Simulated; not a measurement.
# TiS2: band gap under strain, part 2 of 2

Plane waves, PAW. Earlier steps stand in the parts before.

## Step 6: -5.0 % shear in the xy plane: r2SCAN

The input, input.yaml:

```yaml
crystal:
  lattice:
    - [3.4106015328, -0.0844123879, 0.0]
    - [-1.7784040388, 2.9958737636, 0.0]
    - [0.0, 0.0, 5.7387202071]
  atoms:
    - { symbol: Ti, position: [0.0, 0.0, 0.0] }
    - { symbol: S, position: [0.328212417, 0.6662456386, 0.2451290711] }
    - { symbol: S, position: [0.671787583, 0.3337543614, 0.7548709289] }
kpoints:
  mp_grid: { grid: [12, 12, 4] }
  band_path:
    path:
      - [0.0, 0.0, 0.0]
      - [0.5, 0.0, 0.0]
      - [0.3333333333, 0.3333333333, 0.0]
      - [0.0, 0.0, 0.5]
      - [0.5, 0.0, 0.5]
      - [0.3333333333, 0.3333333333, 0.5]
      - [0.5, 0.5, 0.5]
    npoints: 1
hamiltonian:
  xc: r2scan
scf:
  occupations: { method: fermi_dirac, width: 0.02 }
  n_extra_bands: 4
output:
  forces: true
  stress: true
  eigenvalues: true
  write_density: true
  write_potential: true
  elf: true
  volumetric_format: npy
```

Launch:

```console
> dft run input.yaml --threads 4 --pin off --max-ram 3686MiB --backend cpu --events-out ev --progress --plain --runs-dir out
```

Output (excerpt; [...] marks lines left out):

```text
Warning: RAYON_NUM_THREADS=4 ignored (pool sized by the plan → 4); use --threads N
scf.n_extra_bands = 4 over 12 filled bands (N_el = 24.0): the run solves 16 bands
[...]
Pseudopotentials: kind: paw
Pseudopotential: Ti, paw, valence charge 12, recommended cutoff 500 eV (meta_gga), Ti.paw
Pseudopotential: S, paw, valence charge 6, recommended cutoff 500 eV (meta_gga), S.paw
Functional definition: r2SCAN
[...]
Crystal: 3 atoms, lattice volume = 57.775 Å³
Basis set: ecut = 500 eV, 1459 PW (Γ), exchange–correlation on 100×108×180 points (64 copies of the dense FFT grid, shifted against one another)
Bands: 16, of which v1, the nominal top of the filled ones, is band 12 counted from 1 (11 counted from 0)
Symmetry: 2 space group operations
Space group: P-1 (ITA 2), of the structure as read, at distance tolerance 3.9e-5 Å
k-points: 292 of 576
[...]
SCF iter   8: F=-4320.473735 eV  HF=-4320.473735 eV  |F-HF|=3.90e-8  |Δ(HF+E_count)|=   1.22e-7  Δρ=8.49e-6  dr2=4.45e-8  dr2_τ=7.48e-10  ethr=4.17e-10  ⟨swp⟩=6.1  Hψ=29074  notcnv=0
[...]
NSCF: frozen V_eff on 7 k-points
SCF converged after 8 iterations
Free energy (F): -4320.473735 eV
[...]
E sigma→0 (E₀):  -4320.473624 eV
Entropy (-TS):   -0.000221 eV (-0.074 meV/atom)
Fermi energy:    7.689783 eV
[...]
--- Forces (eV/Å), atoms counted from 1 ---
  atom   1  Ti     0.00000000     0.00000000     0.00000000
  atom   2  S      0.00693615     0.00001005    -0.05011796
  atom   3  S     -0.00693615    -0.00001005     0.05011796
[...]
--- Stress (GPa, compression-positive) ---
        0.926705       3.015724      -0.108163
        3.015724       1.070367      -0.019785
       -0.108165      -0.019786       0.945382
  P = ⅓ Tr σ = 0.9808 GPa (9.808 kbar)
--- Band table (eV; the first three rows and the last of 292) ---
  k-point 0: bands = ["-52.5328", "-27.7013", "-27.6534", "-27.6359", "-6.8535", "-5.1080", "2.0861", "4.3932", "4.6899", "7.3796", "7.4419", "7.7492", "8.0720", "8.3057", "8.7259", "11.2045"]
[...]
```

It took 15 s on 4 threads of Arm Neoverse V1, shared host; peak memory 0.69 GiB.

At the r2SCAN level the bands overlap by 0.10 eV: a metal or semimetal.

Stress along x, y, z: 0.93, 1.07, 0.95 GPa (compression positive); off the diagonal xy, xz, yz: 3.02, -0.11, -0.02 GPa.

## Step 7: -5.0 % shear in the xy plane: HSE06

input.yaml, as its differences from that of step 6:

```diff
@@ -10,3 +10,3 @@
 kpoints:
-  mp_grid: { grid: [12, 12, 4] }
+  mp_grid: { grid: [6, 6, 4] }
   band_path:
@@ -22,3 +22,3 @@
 hamiltonian:
-  xc: r2scan
+  xc: hse06
 scf:
@@ -30,5 +30 @@
   eigenvalues: true
-  write_density: true
-  write_potential: true
-  elf: true
-  volumetric_format: npy
```

Launch:

```console
> dft run input.yaml --threads 4 --pin off --max-ram 3686MiB --backend cpu --events-out ev --progress --plain --runs-dir out
```

Output (excerpt; [...] marks lines left out):

```text
Warning: output.stress: scf.convergence.dr2_threshold = 1e-7 eV (the SCF's general default) is looser than the 3e-10 eV advised for a printed stress (1e-10 eV for each atom of the cell: 3). What an SCF threshold leaves in a stress goes as its square root, and in the free energy as the [...]
Warning: output.stress: scf.exx.energy_threshold = 1e-6 eV is looser than the 3e-8 eV advised for a stress under a hybrid functional (1e-8 eV for each atom of the cell: 3). Every SCF of the exchange loop can meet its threshold on dr2 while the loop round them stops early: no threshold on [...]
Warning: RAYON_NUM_THREADS=4 ignored (pool sized by the plan → 4); use --threads N
scf.n_extra_bands = 4 over 12 filled bands (N_el = 24.0): the run solves 16 bands
[...]
[... 4 set-up lines as earlier in the session ...]
[...]
Crystal: 3 atoms, lattice volume = 57.775 Å³
Basis set: ecut = 420 eV, 1133 PW (Γ), exchange–correlation on 48×48×80 points (8 copies of the dense FFT grid, shifted against one another)
[...]
hybrid outer 4: dexx = +4.629e-9 eV, tail = 1.54e-9 eV, Δε = 8.79e-5 eV (about 2.40e-5 eV left of the loop's levels), ΔF = 5.29e-5 eV/Å (tail 3.15e-4)
NSCF: frozen V_eff on 7 k-points
hybrid SCF converged: 4 outer / 28 inner (+8 warm-up), last move |dexx| = 4.63e-9 eV, tail = 1.54e-9 eV
Stability not checked: this state was not tested for a lower state beside it, because the functional holds exact exchange (a hybrid, or Hartree-Fock), whose exchange loop this test does not read (fock_operator; see scf.lower_state_search)
Free energy (F): -4308.347092 eV
Frozen-core exchange: fock
[...]
E sigma→0 (E₀):  -4308.347091 eV
Entropy (-TS):   -0.000001 eV (-0.000 meV/atom)
Fermi energy:    7.748375 eV
[...]
--- Forces (eV/Å), atoms counted from 1 ---
  atom   1  Ti     0.00000000     0.00000000     0.00000000
  atom   2  S      0.02277719    -0.00129031    -0.25369818
  atom   3  S     -0.02277719     0.00129031     0.25369818
[...]
--- Stress (GPa, compression-positive) ---
       -0.114243       3.215068       0.032078
        3.215068       0.144884      -0.027059
        0.032077      -0.027059       0.156633
  P = ⅓ Tr σ = 0.0624 GPa (0.624 kbar)
--- Band table (eV; the first three rows and the last of 76) ---
  k-point 0: bands = ["-55.1927", "-29.7871", "-29.7236", "-29.7082", "-7.9905", "-6.1114", "1.3660", "3.8728", "4.1709", "7.1681", "7.2372", "7.5802", "8.4000", "8.6885", "9.1710", "11.6301"]
[...]
```

Run time: 73 s. Hardware: 4 threads of Arm Neoverse V1, shared host; peak memory 2.2 GiB.

The HSE06 gap is 0.34 eV and indirect (Γ to (0.50, 0.50, 0.50)), with 0.82 eV as the least direct one.

## Step 8: +4.6 % biaxial strain in x and y, z held: PBE

The symmetry is P-3m1 (No. 164, trigonal); a = 3.566 Å, c = 5.739 Å in the conventional setting, 21.07 Å³ an atom. Near Ti stand 6 S at 2.46 Å; near S stand 3 Ti at 2.46 Å.

The input, input.yaml:

```yaml
crystal:
  lattice:
    - [3.5661249627, 0.0, 0.0]
    - [-1.7830624814, 3.0883548108, 0.0]
    - [0.0, 0.0, 5.7387202071]
  atoms:
    - { symbol: Ti, position: [0.0, 0.0, 0.0] }
    - { symbol: S, position: [0.3333333333, 0.6666666667, 0.2343850103] }
    - { symbol: S, position: [0.6666666667, 0.3333333333, 0.7656149897] }
kpoints:
  mp_grid: { grid: [12, 12, 4] }
  band_path:
    path:
      - [0.0, 0.0, 0.0]
      - [0.5, 0.0, 0.0]
      - [0.3333333333, 0.3333333333, 0.0]
      - [0.0, 0.0, 0.5]
      - [0.5, 0.0, 0.5]
      - [0.3333333333, 0.3333333333, 0.5]
      - [-0.088542, 0.041667, 0.0]
      - [0.0, 0.5, 0.5]
    npoints: 1
hamiltonian:
  xc: pbe
scf:
  occupations: { method: fermi_dirac, width: 0.02 }
  n_extra_bands: 4
output:
  forces: true
  stress: true
  eigenvalues: true
  write_density: true
  write_potential: true
  elf: true
  volumetric_format: npy
```

Launch:

```console
> dft run input.yaml --threads 4 --pin off --max-ram 3686MiB --backend cpu --events-out ev --progress --plain --runs-dir out
```

Output:

```text
Warning: RAYON_NUM_THREADS=4 ignored (pool sized by the plan → 4); use --threads N
scf.n_extra_bands = 4 over 12 filled bands (N_el = 24.0): the run solves 16 bands
[... 9 set-up lines as earlier in the session ...]
Crystal: 3 atoms, lattice volume = 63.203 Å³
Basis set: ecut = 420 eV, 1237 PW (Γ), exchange–correlation on 48×48×80 points (8 copies of the dense FFT grid, shifted against one another)
Bands: 16, of which v1, the nominal top of the filled ones, is band 12 counted from 1 (11 counted from 0)
[... 1 set-up line as earlier in the session ...]
Space group: P-3m1 (ITA 164), of the structure as read, at distance tolerance 4.0e-5 Å
k-points: 69 of 576
[... 8 set-up lines as earlier in the session ...]
SCF iter   1: F=—  HF=-4307.583962 eV  |F-HF|=—  |Δ(HF+E_count)|=         —  Δρ=4.34e-3  dr2=1.75e-2  ethr=1.77e-3  ⟨swp⟩=5.8  Hψ=5964  notcnv=0
preconditioner: auto → Resta (q_TF=auto, 2.322 Å⁻¹)  ε∞=8.8  [insulator: Δε(μ)=0.241 eV  Ē_g=6.682 eV  σ=0.020 eV  W_gap=0.99  n_scr=22 (ndim 8)  ℏωp=18.7 eV  f_vac=0.018  D(μ)=0.00/eV (n_scr^D=0)  ε∞_Penn≈8.8]
SCF iter   2: F=—  HF=-4307.582825 eV  |F-HF|=—  |Δ(HF+E_count)|=   1.14e-3  Δρ=3.48e-3  dr2=1.10e-2  ethr=7.29e-5  ⟨swp⟩=2.7  Hψ=2444  notcnv=0
SCF iter   3: F=—  HF=-4307.581583 eV  |F-HF|=—  |Δ(HF+E_count)|=   1.24e-3  Δρ=1.12e-3  dr2=6.07e-4  ethr=4.58e-5  ⟨swp⟩=2.0  Hψ=1602  notcnv=0
SCF iter   4: F=—  HF=-4307.581678 eV  |F-HF|=—  |Δ(HF+E_count)|=   9.50e-5  Δρ=1.59e-4  dr2=1.69e-5  ethr=2.53e-6  ⟨swp⟩=2.0  Hψ=1577  notcnv=0
SCF iter   5: F=—  HF=-4307.581613 eV  |F-HF|=—  |Δ(HF+E_count)|=   6.54e-5  Δρ=4.14e-5  dr2=1.18e-6  ethr=7.03e-8  ⟨swp⟩=2.0  Hψ=1656  notcnv=0
SCF iter   6: F=—  HF=-4307.581613 eV  |F-HF|=—  |Δ(HF+E_count)|=   4.30e-7  Δρ=1.59e-5  dr2=1.72e-7  ethr=4.91e-9  ⟨swp⟩=2.5  Hψ=1737  notcnv=0
SCF iter   7: F=-4307.581614 eV  HF=-4307.581614 eV  |F-HF|=1.23e-8  |Δ(HF+E_count)|=   2.06e-7  Δρ=2.84e-6  dr2=6.16e-9  ethr=4.17e-10  ⟨swp⟩=9.0  Hψ=6834  notcnv=0
SCF 1 converged in 7 iterations: F = -4307.581614 eV  dr2 = 6.16e-9
NSCF: frozen V_eff on 8 k-points
SCF converged after 7 iterations
Free energy (F): -4307.581614 eV
Harris-Foulkes:  -4307.581614 eV  (|F-HF|=1.23e-8)
Internal energy: -4307.581558 eV  (E = F + TS)
E sigma→0 (E₀):  -4307.581586 eV
Entropy (-TS):   -0.000056 eV (-0.019 meV/atom)
Fermi energy:    6.680159 eV
--- Per-component energies (eV) ---
  E_band       = -243.897277
  E_kinetic    = 482.369379
  E_local      = -1678.826133  (includes V_loc(G=0)·N_el)
  E_nonlocal   = 62.439688
  E_hartree    = 682.225088
  E_xc         = -291.377344
  E_vxc        = -296.328582  (∫ρ·V_xc dr)
  E_paw        = -2246.455856  (= ΣΔE_a)
  E_vpaw       = -178.002444  (= ΣTr[D̂ρ^β])
  E_aug_tail   = 0.000124  (compensation charges beyond the density's cutoff)
  E_ewald      = -1317.956504
  E_smearing   = -0.000056  (= −TS)
  E_closure    = 0.000000  (closes the sum)
  Σ components = -4307.581614   (vs F -4307.581614, Δ=0.00e0)
--- Forces (eV/Å), atoms counted from 1 ---
  atom   1  Ti     0.00000000    -0.00000000    -0.00000000
  atom   2  S      0.00000000    -0.00000000     0.04803349
  atom   3  S     -0.00000000     0.00000000    -0.04803349
  max |Σ_I F_I| component: 1.39e-17 eV/Å
--- Stress (GPa, compression-positive) ---
       -5.421331      -0.000000       0.000000
        0.000000      -5.421331       0.000000
       -0.000000       0.000000       1.392004
  P = ⅓ Tr σ = -3.1502 GPa (-31.502 kbar)
--- Band table (eV; the first three rows and the last of 69) ---
  k-point 0: bands = ["-51.3019", "-27.5232", "-27.4763", "-27.4763", "-6.8400", "-5.2031", "1.8031", "3.5288", "3.5288", "6.3481", "6.3481", "6.5842", "6.9043", "6.9043", "7.6553", "9.9371"]
  k-point 1: bands = ["-51.3019", "-27.5233", "-27.4763", "-27.4763", "-6.7377", "-5.3849", "2.2674", "3.5444", "3.5444", "5.6783", "6.2881", "6.2881", "6.8978", "6.8978", "7.9021", "10.0405"]
  k-point 2: bands = ["-51.3019", "-27.5233", "-27.4763", "-27.4763", "-6.6047", "-5.5932", "2.9741", "3.5604", "3.5604", "4.7013", "6.2301", "6.2301", "6.8904", "6.8904", "8.0051", "10.1454"]
  k-point 68: bands = ["-51.2946", "-27.5323", "-27.5323", "-27.5064", "-5.2453", "-5.2453", "2.4368", "2.4368", "2.8268", "3.9417", "4.5863", "4.5863", "7.3406", "7.9054", "7.9054", "9.8402"]
```

Wall time 1.5 s (4 threads of Arm Neoverse V1, shared host); peak memory 0.38 GiB.

Gap with PBE: 0.17 eV, valence top at (-0.09, 0.04, 0.00), conduction bottom at L. Least direct gap: 0.32 eV.

Band energies at the special points (eV, zero at the top of v, the last band that the electrons fill by count):

```
point    v−1      v     c   c+1
    Γ  -0.24  -0.01  0.31  0.31
    M  -2.26  -1.82  0.33  1.14
    K  -2.39  -2.14  0.71  1.47
    A  -0.36  -0.36  0.30  0.30
    L  -1.60  -1.18  0.17  1.14
    H  -2.01  -2.01  0.75  1.31
```

## Step 9: +4.6 % biaxial strain in x and y, z held: r2SCAN

input.yaml, as its differences from that of step 8:

```diff
@@ -23,5 +23,5 @@
 hamiltonian:
-  xc: pbe
+  xc: r2scan
 scf:
-  occupations: { method: fermi_dirac, width: 0.02 }
+  occupations: { method: fixed }
   n_extra_bands: 4
```

Launch:

```console
> dft run input.yaml --threads 4 --pin off --max-ram 3686MiB --backend cpu --events-out ev --progress --plain --runs-dir out
```

Output (excerpt; [...] marks lines left out):

```text
Warning: RAYON_NUM_THREADS=4 ignored (pool sized by the plan → 4); use --threads N
scf.n_extra_bands = 4 over 12 filled bands (N_el = 24.0): the run solves 16 bands
[...]
[... 4 set-up lines as earlier in the session ...]
[...]
Crystal: 3 atoms, lattice volume = 63.203 Å³
Basis set: ecut = 500 eV, 1641 PW (Γ), exchange–correlation on 108×108×180 points (64 copies of the dense FFT grid, shifted against one another)
Bands: 16, of which v1, the nominal top of the filled ones, is band 12 counted from 1 (11 counted from 0)
[... 2 set-up lines as earlier in the session ...]
k-points: 69 of 576
[...]
SCF iter   8: F=-4320.407704 eV  HF=-4320.407704 eV  |F-HF|=1.22e-9  |Δ(HF+E_count)|=   5.55e-8  Δρ=3.22e-6  dr2=6.57e-9  dr2_τ=2.85e-10  ethr=4.17e-10  ⟨swp⟩=9.5  Hψ=7234  notcnv=0
[...]
NSCF: frozen V_eff on 8 k-points
SCF converged after 8 iterations
Free energy (F): -4320.407704 eV
[...]
E sigma→0 (E₀):  -4320.407704 eV
Fermi energy:    6.405109 eV
[...]
--- Forces (eV/Å), atoms counted from 1 ---
  atom   1  Ti     0.00000000    -0.00000000    -0.00000000
  atom   2  S      0.00000000    -0.00000000    -0.03946719
  atom   3  S     -0.00000000     0.00000000     0.03946719
[...]
--- Stress (GPa, compression-positive) ---
       -6.267029       0.000000       0.000000
        0.000000      -6.267029       0.000000
       -0.000000       0.000000       0.174126
  P = ⅓ Tr σ = -4.1200 GPa (-41.200 kbar)
--- Band table (eV; the first three rows and the last of 69) ---
  k-point 0: bands = ["-53.9339", "-29.0826", "-29.0348", "-29.0348", "-7.6314", "-5.9196", "1.4839", "3.1751", "3.1751", "6.1282", "6.1282", "6.3975", "6.9098", "6.9098", "7.7172", "9.9400"]
[...]
```

Run time: 3.6 s. Hardware: 4 threads of Arm Neoverse V1, shared host; peak memory 0.53 GiB.

The r2SCAN gap is 0.37 eV and indirect ((-0.09, 0.04, 0.00) to L), with 0.51 eV as the least direct one.

Stress along x, y, z: -6.27, -6.27, 0.17 GPa (compression positive).

## Step 10: +4.6 % biaxial strain in x and y, z held: HSE06

input.yaml, as its differences from that of step 9:

```diff
@@ -10,3 +10,3 @@
 kpoints:
-  mp_grid: { grid: [12, 12, 4] }
+  mp_grid: { grid: [6, 6, 4] }
   band_path:
@@ -23,3 +23,3 @@
 hamiltonian:
-  xc: r2scan
+  xc: hse06
 scf:
@@ -31,5 +31 @@
   eigenvalues: true
-  write_density: true
-  write_potential: true
-  elf: true
-  volumetric_format: npy
```

Launch:

```console
> dft run input.yaml --threads 4 --pin off --max-ram 3686MiB --backend cpu --events-out ev --progress --plain --runs-dir out
```

Output (excerpt; [...] marks lines left out):

```text
Warning: output.stress: scf.convergence.dr2_threshold = 1e-7 eV (the SCF's general default) is looser than the 3e-10 eV advised for a printed stress (1e-10 eV for each atom of the cell: 3). What an SCF threshold leaves in a stress goes as its square root, and in the free energy as the [...]
Warning: output.stress: scf.exx.energy_threshold = 1e-6 eV is looser than the 3e-8 eV advised for a stress under a hybrid functional (1e-8 eV for each atom of the cell: 3). Every SCF of the exchange loop can meet its threshold on dr2 while the loop round them stops early: no threshold on [...]
Warning: RAYON_NUM_THREADS=4 ignored (pool sized by the plan → 4); use --threads N
scf.n_extra_bands = 4 over 12 filled bands (N_el = 24.0): the run solves 16 bands
[...]
[... 4 set-up lines as earlier in the session ...]
[...]
davidson cushion auto → on  (no smearing: the cushion is to keep the highest requested band from converging to the state above it; pin scf.eigensolver.cushion to override)
[...]
hybrid outer 2: dexx = +2.958e-6 eV, tail = 2.14e-8 eV, Δε = 4.64e-3 eV (about 9.17e-5 eV left of the loop's levels), ΔF = 1.76e-4 eV/Å (tail 6.43e-5)
NSCF: frozen V_eff on 8 k-points
hybrid SCF converged: 2 outer / 17 inner (+5 warm-up), last move |dexx| = 2.96e-6 eV, tail = 2.14e-8 eV
Stability not checked: this state was not tested for a lower state beside it, because the functional holds exact exchange (a hybrid, or Hartree-Fock), whose exchange loop this test does not read (fock_operator; see scf.lower_state_search)
Free energy (F): -4308.269769 eV
Frozen-core exchange: fock
[...]
E sigma→0 (E₀):  -4308.269769 eV
Fermi energy:    6.171822 eV
[...]
--- Forces (eV/Å), atoms counted from 1 ---
  atom   1  Ti     0.00000000    -0.00000000    -0.00000000
  atom   2  S      0.00000000     0.00000000    -0.22214620
  atom   3  S     -0.00000000    -0.00000000     0.22214620
[...]
--- Stress (GPa, compression-positive) ---
       -7.332648       0.000000       0.000000
        0.000000      -7.332648       0.000000
        0.000000       0.000000      -0.233288
  P = ⅓ Tr σ = -4.9662 GPa (-49.662 kbar)
--- Band table (eV; the first three rows and the last of 24) ---
  k-point 0: bands = ["-56.5896", "-31.1639", "-31.1007", "-31.1007", "-8.7462", "-6.9072", "0.8154", "2.6442", "2.6442", "5.9191", "5.9191", "6.1718", "7.2921", "7.2921", "8.2179", "10.3590"]
[...]
```

It took 40 s on 4 threads of Arm Neoverse V1, shared host; peak memory 1.5 GiB.

Gap with HSE06: 0.94 eV, valence top at (-0.09, 0.04, 0.00), conduction bottom at L. Least direct gap: 1.12 eV.

## Step 11: What strain did

The summary covers parts 1 to 2.

Least gap in eV (negative: overlap):

```
                                   state    PBE  r2SCAN  HSE06
   -0.3 % equal strain in all directions  -0.12    0.10   0.56
            -5.0 % shear in the xy plane  -0.30   -0.10   0.34
+4.6 % biaxial strain in x and y, z held   0.17    0.37   0.94
```

**Reading.** In PBE the gap is least under -5.0 % shear in the xy plane (-0.30 eV) and largest under +4.6 % biaxial strain in x and y, z held (0.17 eV). Under -0.3 % equal strain in all directions and under -5.0 % shear in the xy plane PBE gives no gap, or under 0.02 eV, while HSE06 has one.
